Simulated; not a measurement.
Input

```yaml
crystal:
  lattice:
    - [5.144797328, 0.0, 0.0]
    - [-2.572398664, 4.4555251833, 0.0]
    - [0.0, 0.0, 3.2102572355]
  atoms:
    - { symbol: Sc, position: [0.0, 0.0, 0.0] }
    - { symbol: Sc, position: [0.3333333333, 0.6666666667, 0.5] }
    - { symbol: Sc, position: [0.6666666667, 0.3333333333, 0.5] }
hamiltonian:
  xc: rpbe
  pseudopotentials:
    kind: paw
    paw:
      Sc: "pseudopotentials/Sc.paw"
basis:
  ecutwfc: 420
  fft_grid_basis: typed
kpoints:
  mp_grid: { grid: [8, 8, 11], shift: [0, 0, 0] }
magnetization:
  spin_polarized: false
scf:
  occupations: { method: fermi_dirac, width: 0.1 }
  lower_state_search: "off"
output:
  stress: true
  write_density: true
  write_potential: true
  elf: true
  volumetric_format: npy
```

Terminal output

```
Engine: dft, x86_64-unknown-linux-gnu
Pseudopotentials: kind: paw
Pseudopotential: Sc, paw, valence charge 11, recommended cutoff 420 eV (normal) 
Functional definition: RPBE
  parameter kappa = 0.804
  parameter beta = 0.06672455060314922
  exchange = rpbe_x(kappa = kappa, mu = beta*pi^2/3)
  correlation = pbe_c(beta = beta)
Crystal: 3 atoms, lattice volume = 73.588 Å³
Basis set: ecut = 420 eV, 1433 PW (Γ)
Bands: 21, of which v1, the nominal top of the filled ones, is band 17 counted from 1 (16 counted from 0)
Symmetry: 24 space group operations
Space group: P6/mmm (ITA 191), of the structure as read, at distance tolerance 4.2e-5 Å
k-points: 60 of 704
Non-local potential: Sc, projectors of the file, l = 0: 3, l = 1: 2, l = 2: 3, l = 3: 1
PAW form: soft (Blöchl's): semilocal exchange-correlation on the pseudo side does not see the compensation charge
PAW frozen core: Sc, regenerated for the run's functional, and the local potential with it (the file was generated under x = pbe(κ = 0.804, μ = 0.2195149727645171), c = pbe(β = 0.06672455060314922))
PAW one-centre angular grid: Sc, 590 points (default); XC on 64 Gauss nodes
Initial density: superposition of atomic densities (neutral atoms: chi_scale 0, normalization atom), corrected by the library's trained network
Initial wavefunctions: pseudopotential atomic-orbital guess
Functional: x = rpbe, c = pbe(β = 0.06672455060314922)
SCF iter   1: F=—  HF=-6420.372266 eV  |F-HF|=—  |Δ(HF+E_count)|=         —  Δρ=3.65e-3  dr2=1.26e-2  ethr=1.77e-3  ⟨swp⟩=3.8  Hψ=4539  notcnv=0
SCF iter   2: F=—  HF=-6420.372534 eV  |F-HF|=—  |Δ(HF+E_count)|=   2.68e-4  Δρ=2.34e-3  dr2=5.81e-3  ethr=3.82e-5  ⟨swp⟩=1.0  Hψ=1740  notcnv=0
SCF iter   3: F=—  HF=-6420.373010 eV  |F-HF|=—  |Δ(HF+E_count)|=   4.76e-4  Δρ=2.37e-4  dr2=4.03e-5  ethr=1.76e-5  ⟨swp⟩=2.0  Hψ=1509  notcnv=0
SCF iter   4: F=—  HF=-6420.373012 eV  |F-HF|=—  |Δ(HF+E_count)|=   2.16e-6  Δρ=6.10e-5  dr2=2.38e-6  ethr=1.22e-7  ⟨swp⟩=2.7  Hψ=2404  notcnv=0
SCF iter   5: F=—  HF=-6420.373012 eV  |F-HF|=—  |Δ(HF+E_count)|=   8.53e-8  Δρ=2.20e-5  dr2=6.49e-7  ethr=7.21e-9  ⟨swp⟩=2.1  Hψ=1688  notcnv=0
SCF iter   6: F=-6420.373012 eV  HF=-6420.373012 eV  |F-HF|=3.04e-9  |Δ(HF+E_count)|=   3.24e-8  Δρ=3.94e-6  dr2=4.16e-9  ethr=3.03e-10  ⟨swp⟩=5.2  Hψ=6560  notcnv=0
SCF 1 converged in 6 iterations: F = -6420.373012 eV  dr2 = 4.16e-9
SCF converged after 6 iterations
Free energy (F): -6420.373012 eV
Harris-Foulkes:  -6420.373012 eV  (|F-HF|=3.04e-9)
Internal energy: -6420.179479 eV  (E = F + TS)
E sigma→0 (E₀):  -6420.276246 eV
Entropy (-TS):   -0.193533 eV (-64.511 meV/atom)
Fermi energy:    9.383995 eV
--- Per-component energies (eV) ---
  E_band       = -503.615666
  E_kinetic    = 781.728685
  E_local      = -2528.637849  (includes V_loc(G=0)·N_el)
  E_nonlocal   = 246.910876
  E_hartree    = 864.952962
  E_xc         = -313.364081
  E_vxc        = -386.663950  (∫ρ·V_xc dr)
  E_paw        = -2878.634017  (= ΣΔE_a)
  E_vpaw       = -346.859109  (= ΣTr[D̂ρ^β])
  E_aug_tail   = 0.000029  (compensation charges beyond the density's cutoff)
  E_ewald      = -2592.979791
  E_core_change = -0.156293  (= ΣΔE_core)
  E_smearing   = -0.193533  (= −TS)
  E_closure    = -0.000000  (closes the sum)
  Σ components = -6420.373012   (vs F -6420.373012, Δ=0.00e0)
--- Stress (GPa, compression-positive) ---
        2.067523       0.000000       0.000000
        0.000000       2.067523       0.000000
        0.000000       0.000000       2.198351
  P = ⅓ Tr σ = 2.1111 GPa (21.111 kbar)
--- Band table (eV; the first three rows and the last of 60) ---
  k-point 0: bands = ["-40.1689", "-40.1082", "-40.0637", "-18.8490", "-18.8490", "-18.7371", "-18.7371", "-18.6138", "-18.5214", "-18.4931", "-18.4763", "-18.4763", "4.3045", "8.6439", "9.3156", "9.3156", "9.3443", "9.3443", "10.0790", "10.9848", "11.4395"]
  k-point 1: bands = ["-40.1661", "-40.1073", "-40.0619", "-18.8466", "-18.8466", "-18.7319", "-18.7319", "-18.6323", "-18.5393", "-18.5140", "-18.4778", "-18.4778", "4.4472", "8.7377", "9.2794", "9.2794", "9.2812", "9.2812", "10.2709", "11.1050", "11.3310"]
  k-point 2: bands = ["-40.1582", "-40.1050", "-40.0571", "-18.8400", "-18.8400", "-18.7175", "-18.7175", "-18.6816", "-18.5872", "-18.5697", "-18.4823", "-18.4823", "4.8623", "8.9500", "9.1092", "9.1092", "9.1828", "9.1828", "10.8274", "11.2086", "11.2086"]
  k-point 59: bands = ["-40.1017", "-40.0912", "-40.0792", "-18.9145", "-18.8332", "-18.8055", "-18.7181", "-18.6673", "-18.6404", "-18.6353", "-18.6175", "-18.4648", "7.8753", "8.4000", "8.7197", "9.0602", "9.0919", "9.1683", "10.3999", "10.8067", "11.0326"]
```

Time and hardware: the RPBE equation of state behind this (3 atoms in its input) needed 3.7 s (wall time) on 2 threads (processor not recorded). The program was a development build.
